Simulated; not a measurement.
Electric field gradients in Si3Mo5 under strain

The cell is a structure deposited in the COD, relaxed with PBE at fixed cell and then changed (z stretched by 3 %, ions relaxed).

```
Si Mo
1.0
    -4.81000    4.81000    2.52350
     4.81000   -4.81000    2.52350
     4.81000    4.81000   -2.52350
Si Mo
6 10
Cartesian
  0.0000 0.0000 3.7852
  0.0000 0.0000 1.2617
  6.4162 1.6062 0.0000
  3.2038 1.6062 2.5235
  -1.6062 3.2038 2.5235
  1.6062 3.2038 0.0000
  4.8100 0.0000 1.2617
  0.0000 4.8100 1.2617
  0.7313 2.1532 2.5235
  2.6568 5.5413 0.0000
  4.0787 2.6568 0.0000
  2.1532 -0.7313 2.5235
  0.7313 7.4668 0.0000
  2.6568 4.0787 2.5235
  4.0787 -2.6568 2.5235
  2.1532 0.7313 0.0000
```

Atoms are numbered from 1 in the order listed; like atoms form one site, named after its first atom.

The numbers come from a DFT calculation (PBE, plane waves and PAW, scalar-relativistic, 420 eV cutoff, Γ-centred 8×8×8 k-points, Fermi–Dirac smearing 0.05 eV).

Conventions: |V_zz| ≥ |V_yy| ≥ |V_xx|, η = (V_xx − V_yy)/V_zz, C_Q = eQV_zz/h. Directions are in the Cartesian axes of the cell vectors above, for the atom listed; none is given where the gradient is under 0.02 or η is above 0.95.

**Question.** Which values are expected at the nuclei?

**Answer.** 

| site | first atom | first shell | V_zz (10²¹ V/m²) | η | direction of V_zz (x, y, z) |
| --- | --- | --- | --- | --- | --- |
| Si1 | 1 | 2 Si at 2.52 Å, 8 Mo at 2.60 Å | 3.75 | 0.00 | 0.00 0.00 1.00 |
| Si3 | 3 | 10 Mo at 2.53–2.87 Å | 4.73 | 0.28 | 0.00 0.00 1.00 |
| Mo7 | 7 | 10 Mo at 2.52–3.03 Å, 4 Si at 2.60 Å | -0.44 | 0.00 | 0.00 0.00 1.00 |
| Mo9 | 9 | 6 Si at 2.53–2.87 Å, 9 Mo at 2.72–3.23 Å | 6.38 | 0.52 | 0.00 0.00 1.00 |

An axis of threefold or higher order runs through Si1 and Mo7, so V_zz lies along it and η is zero.

With no gap above 0.1 eV, as in a metal, the gradients can converge slowly in k. Without spin–orbit coupling (the program notes it for Mo) the gradients can shift by some per cent, and by up to a factor of two, as the program warns.

Time and hardware: the run behind this (16 atoms in its input) took 48 s of wall time on 4 threads of Intel Xeon Platinum 8375C (Ice Lake), with a peak memory of 1.7 GiB. Command: `dft run input.yaml --threads 4 --pin off --max-ram 8192MiB --backend cpu --events-out ev --progress --plain --runs-dir out`. The host was shared with other jobs. The program was a development build.
